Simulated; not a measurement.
What DFT gives for YbGa2Si2

```yaml
crystal:
  lattice:
    - [0.00232, 4.22689, -0.00895]
    - [4.22930, 0.00232, 0.00613]
    - [2.10880, 2.12485, -4.83720]
  atoms:
    - { symbol: Ga, position: [0.80987, 0.26465, 0.48694] }
    - { symbol: Ga, position: [0.28181, 0.70779, 0.49337] }
    - { symbol: Yb, position: [0.96595, 0.92838, 0.05242] }
    - { symbol: Si, position: [0.36458, 0.34724, 0.26221] }
    - { symbol: Si, position: [0.61132, 0.59899, 0.72856] }
```

The numbers come from plane-wave PAW DFT: PBE, no spin polarisation, 420 eV, 5×5×4 (shifted by 0, 0, 0.5 steps) k points, fermi-dirac occupations (width 0.0834 eV). Nothing was relaxed.

**Formation energy.** 0.17 eV an atom against the elements' usual phases (free molecules for gases, crystals otherwise, with no correction for O₂ or N₂), so at this geometry it isn't bound against them. Relaxing would lower it.
**Forces.** The largest is on Si4: 4.11 eV/Å, components (-1.38, 2.37, 3.05). It makes 153° with the line to a nearest neighbour, Ga1 at 2.16 Å, pointing away from it.
**Stress.** The pressure is 16.8 GPa (compression positive), so with the atoms held at these fractions the cell would first expand; the forces are large, so a full relaxation may end otherwise. The principal stresses 8.5, 17.6, 24.3 GPa differ, so its shape would change too.
**Electronic structure.** It is a metal, with about 3.9 states/eV a cell as the mean within 0.25 eV of the Fermi level, mostly Yb f (23 %), Si p (20 %) and Yb d (17 %).

Origin: a cell with some sites substituted, so it need not be a known compound. Caveats: no spin polarisation, so a magnetic state may lie lower; the k mesh is coarse if the cell is a metal; atoms or cell far from equilibrium; f levels without a U or exact exchange are poorly placed.

Run time: the run behind this (5 atoms in its input) took 74 s of wall time on 2 threads (processor not recorded). The program was a development build.
